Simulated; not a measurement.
All numbers below come from an electronic-structure code, DFT PBE, scalar-relativistic, plane waves, PAW. Cutoff 420 eV, Γ-centred meshes of about 0.25 Å⁻¹ or finer for metals and 0.3 Å⁻¹ for insulators (2π included), Gaussian smearing. Collinear spin where magnetic atoms keep a moment.

These are static total energies at zero pressure.

Compare these two cells of K3RuW, each relaxed at this level.

A. (no moments)

```xyz
5
Lattice="4.1238 0.0000 0.0000 -2.0619 3.5713 0.0000 0.0000 0.0000 14.3593" Properties=species:S:1:pos:R:3 pbc="T T T"
K     0.0000    2.3809    1.3914
K     2.0619    1.1904    5.7295
K     0.0000    0.0000    9.8918
Ru    0.0000    0.0000   13.1638
W     2.0619    1.1904   12.9012
```

B. (opposed, unequal moments up to 0.9 μB)

```xyz
5
Lattice="-2.3206 3.2470 6.2324 2.3206 -3.2470 6.2324 2.3206 3.2470 -6.2324" Properties=species:S:1:pos:R:3 pbc="T T T"
K     0.0000    3.2470    2.9405
K     2.3206    0.0000    3.2920
K     0.0000    0.0000    6.2324
Ru    2.3206    0.0000    0.0000
W     0.0000    0.0000    0.0000
```

Problem. Which is lower in energy, and by how much?

Solution. A is lower, by 0.40 eV/atom. A has space group P3m1 (No. 156), 42.3 Å³/atom and no gap on its mesh; B has space group Immm (No. 71), 37.6 Å³/atom and no gap. Counting all near atoms (those within 1.25 times the shortest distance at each site; a plus sign parts nearer from farther groups; a slash parts the counts of unlike sites), A has K 1+3/6+6, Ru 3, W 3 and B has K 1+8/2+8, Ru 2, W 2. Their magnetic states differ too. The lower one is the more open, so pressure narrows the difference. Even the lower one lies +0.76 eV/atom against the reference forms of the elements (uncorrected), so neither is stable at this level. In A, K on its first site is surrounded by 3 Ru at 3.52 Å, 3 W at 3.71 Å, 6 K at 4.12 Å and 3 K at 4.95 Å; Ru is surrounded by 3 W at 2.40 Å, 1 K at 3.27 Å and 3 K at 3.52 Å; W has 3 Ru at 2.40 Å and 6 K at 3.71–3.84 Å; 2 more sites not described. In B, K on a site of symmetry mm2 is surrounded by 1 Ru at 3.29 Å, 2 K at 3.75 Å and 4 K at 4.01 Å; around Ru lie 2 W at 2.32 Å and 4 K at 3.25–3.29 Å; W is surrounded by 2 Ru at 2.32 Å and 8 K at 3.99–4.03 Å; 1 more site not described. Both come from trial cells of a structure search, whose lowest cell (P1, 41.8 Å³/atom) lies 46 meV/atom below the lower of the two.

Spin–orbit coupling, which can matter for W, is left out. Another magnetic order may lie lower. Trial moments fell under 0.15 μB along the way in P3m1; another start might hold them. Cells relaxed within their symmetry can be saddle points. Some types were kept out of the candidates beforehand, so the set may lack a known form.

Wall time of the runs, where recorded: PBE single point (5 atoms), 33 s; PBE cell relaxation (3 runs, 5 to 10 atoms), 1.7 to 7 min each. They ran on one thread of Intel Xeon 6975P-C (Granite Rapids). Launch command: `dft run input.yaml --threads 1 --pin off --max-ram 2560MiB --backend cpu --events-out ev --progress --plain --runs-dir out`. This isn't a like-for-like benchmark. The hosts were shared with other jobs. The program was a development build.
